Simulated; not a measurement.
Theory: DFT PBE, scalar-relativistic, plane waves, PAW. All cells share a 420 eV cutoff and Γ-centred k meshes spaced at most about 0.3 Å⁻¹ (about 0.25 or finer for metals, 2π included). No spin polarisation.

All energies are static (0 K, no zero-point motion).

Two forms of Mo2W3 were relaxed alike.

A.

Space group R-3m:H (No. 166). a = 4.490 Å, b = 4.490 Å, c = 13.747 Å, α = 90.00°, β = 90.00°, γ = 120.00°
```
atom  site  symmetry       x       y       z
  Mo    6c        3m  0.0000  0.0000  0.8001
   W    6c        3m  0.6667  0.3333  0.7333
   W    3a       -3m  0.0000  0.0000  0.0000
```

B.

Space group R-3m:H (No. 166). a = 4.489 Å, b = 4.489 Å, c = 13.742 Å, α = 90.00°, β = 90.00°, γ = 120.00°
```csv
atom,site,symmetry,x,y,z
Mo,6c,3m,0.6667,0.3333,0.9334
W,6c,3m,0.3333,0.6667,0.8668
W,3a,-3m,0.0000,0.0000,0.0000
```

**Question.** Which placement of the atoms is lower in energy, and by how much?

**Answer.** They are level within the accuracy (3 meV/atom apart, with B the lower in these runs). The two share one framework of sites and differ in which element sits where. A has Mo and W ordered on bcc sites, space group R-3m (No. 166), 16.0 Å³/atom and no gap on its mesh; B has Mo and W ordered on bcc sites, space group R-3m (No. 166), 16.0 Å³/atom and no gap. Counting all near atoms (those within 1.25 times the shortest distance at each site; a plus sign parts nearer from farther groups), A and B both have Mo 8+6, W 8+6. In A, around Mo lie 5 W at 2.75 Å, 3 Mo at 2.75 Å and 6 W at 3.17–3.18 Å; W on a site of symmetry 3m is surrounded by 4 W at 2.75 Å, 4 Mo at 2.75 Å, 3 Mo at 3.17 Å and 3 W at 3.17 Å; W on a site of symmetry -3m has 2 Mo at 2.75 Å, 6 W at 2.75 Å and 6 Mo at 3.18 Å. In B, Mo is surrounded by 7 W at 2.75 Å, 1 Mo at 2.75 Å, 3 Mo at 3.17 Å and 3 W at 3.18 Å; W on a site of symmetry 3m is surrounded by 4 Mo at 2.75 Å, 4 W at 2.75 Å, 3 W at 3.17 Å and 3 Mo at 3.18 Å; W on a site of symmetry -3m is surrounded by 6 Mo at 2.75 Å, 2 W at 2.75 Å and 6 W at 3.17 Å. Both come from invented guesses.

For metals, differences of a few meV/atom aren't resolved. These runs have no spin–orbit coupling, which can matter for W.
